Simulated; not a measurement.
# AlGaAs2: from a guess to a relaxed structure, part 2 of 2

The task: take a trial cell of AlGaAs2 to zero force and stress.

DFT PBE, scalar-relativistic, plane waves, PAW. Earlier steps stand in the parts before.

## (4) Final relaxation

The end of the coarse run is made exact in the group found at a tolerance of 0.06 Å and reduced to its primitive cell.

File input.yaml:

```yaml
crystal:
  lattice:
    - [4.0456188746, 0.0, 0.0]
    - [-2.0228094373, 3.5036087195, 0.0]
    - [0.0, 0.0, 6.6529642487]
  atoms:
    - { symbol: Al, position: [0.3333333333, 0.6666666667, 0.9987298493] }
    - { symbol: Ga, position: [0.6666666667, 0.3333333333, 0.5006880603] }
    - { symbol: As, position: [0.3333333333, 0.6666666667, 0.3730446926] }
    - { symbol: As, position: [0.6666666667, 0.3333333333, 0.8755373778] }
basis:
  ecutwfc: 420
kpoints:
  mp_grid: { grid: [12, 12, 4] }
hamiltonian:
  xc: pbe
scf:
  occupations: { method: gaussian, width: 0.02 }
output:
  forces: true
  stress: true
  eigenvalues: true
relax:
  adjacent_minimum: "off"
  f_tol: 0.01
  max_steps: 80
  cell: { stress_tol: 0.05 }
```

Launch:

```console
> dft run input.yaml --threads 1 --pin off --max-ram 2560MiB --backend cpu --events-out ev --progress --plain --runs-dir out
```

Log (excerpt; [...] marks lines left out):

```text
Warning: RAYON_NUM_THREADS=1 ignored (pool sized by the plan → 1); use --threads N
[...]
Pseudopotentials: kind: paw
Pseudopotential: Al, paw, valence charge 3, recommended cutoff 420 eV (normal), Al.paw
Pseudopotential: Ga, paw, valence charge 13, recommended cutoff 420 eV (normal), Ga.paw
Pseudopotential: As, paw, valence charge 15, recommended cutoff 420 eV (normal), As.paw
Functional definition: PBE
[...]
Crystal: 4 atoms, lattice volume = 94.301 Å³
Basis set: ecut = 420 eV, 1811 PW (Γ), exchange–correlation on 60×60×90 points (8 copies of the dense FFT grid, shifted against one another)
Bands: 28, of which v1, the nominal top of the filled ones, is band 23 counted from 1 (22 counted from 0)
Symmetry: 6 space group operations
Space group: P3m1 (ITA 156), of the structure as read, at distance tolerance 4.6e-5 Å
k-points: 69 of 576 (time reversal used)
[...]
        0.011489      -0.000000      -0.000000
        0.000000       0.011489      -0.000000
        0.000000      -0.000000      -0.005022
  P = ⅓ Tr σ = 0.0060 GPa (0.060 kbar)
--- Band table (eV; the first three rows and the last of 69) ---
[...]
--- Relaxed structure (2 steps of the walk, 2 accepted, 1 SCFs on fresh bases) ---
  F+E_penalty+E_count = -14034.43215059 eV   max|allowed force component| = 3.429e-3 eV/Å   (the final SCF, on the basis selected at the relaxed cell)
  cell:  # Å, volume = 94.3974 Å³
    - [4.045675902664359, 4.2209218279609996e-21, -1.1412013455868885e-34]
    - [-2.0228379513321797, 3.5036581071858754, -4.3709461077627055e-34]
    - [-1.8766898187947647e-34, -9.383449093973823e-34, 6.659585783536599]
  atoms:
    - { symbol: Al, position: [0.3333333333333332, 0.6666666666666665, 0.9988118736224857] }
    - { symbol: Ga, position: [0.6666666666666666, 0.33333333333333326, 0.5007711535610662] }
    - { symbol: As, position: [0.3333333333333332, 0.6666666666666665, 0.3730583934328239] }
    - { symbol: As, position: [0.6666666666666666, 0.33333333333333326, 0.8753585593836242] }
```

It took 53 s on 1 thread of Intel Xeon at 2.70GHz, shared host; peak memory 0.48 GiB.

The steps of the relaxation:

```
step  E - E(step 1) (eV/cell)  largest force component (eV/Å)  pressure (GPa)  volume (Å³)
   1                   0.0000                          0.0073            0.07        94.30
   2                   0.0000                          0.0034            0.01        94.40
   3                   0.0000                          0.0034            0.01        94.40
```

Step 1 is the start. Step 3 repeats the geometry before it on a plane-wave basis chosen anew for that cell, so its energy need not be comparable with the rows above.

|  | before | after | change |
| --- | --- | --- | --- |
| a (Å) | 4.046 | 4.046 | 0.0 % |
| b (Å) | 4.046 | 4.046 | 0.0 % |
| c (Å) | 6.653 | 6.660 | +0.1 % |
| volume (Å³/atom) | 23.58 | 23.60 | +0.1 % |
| shortest distance (Å) | 2.475 | 2.476 | 0.0 % |
| space group (0.01 Å) | P3m1 | P3m1 | same |

Forces and stress were held to the start's 6 operations: a distortion of lower symmetry was not tested.

## (5) Summary of results

This closing draws on all 2 parts. Changes of volume or cell count from the first structure of part 1.

```
                              quantity                                                                       value
symmetry at the end (tolerance 0.02 Å)                                                  space group P3m1 (No. 156)
                     conventional cell  a = 4.046 Å, b = 4.046 Å, c = 6.660 Å, α = 90.00°, β = 90.00°, γ = 120.00°
                                volume                                                               23.60 Å³/atom
              energy over the elements                                                               -0.41 eV/atom
                       gap on the mesh                                                                     0.60 eV
```

The space group P3m1 (No. 156) is kept, and the volume per atom grows by 15.2 % from the first guess. It lies below the elements, which doesn't yet make it stable: competing phases were not computed in this session. No finished test with a distortion of lower symmetry is shown, so the end may be a saddle point.
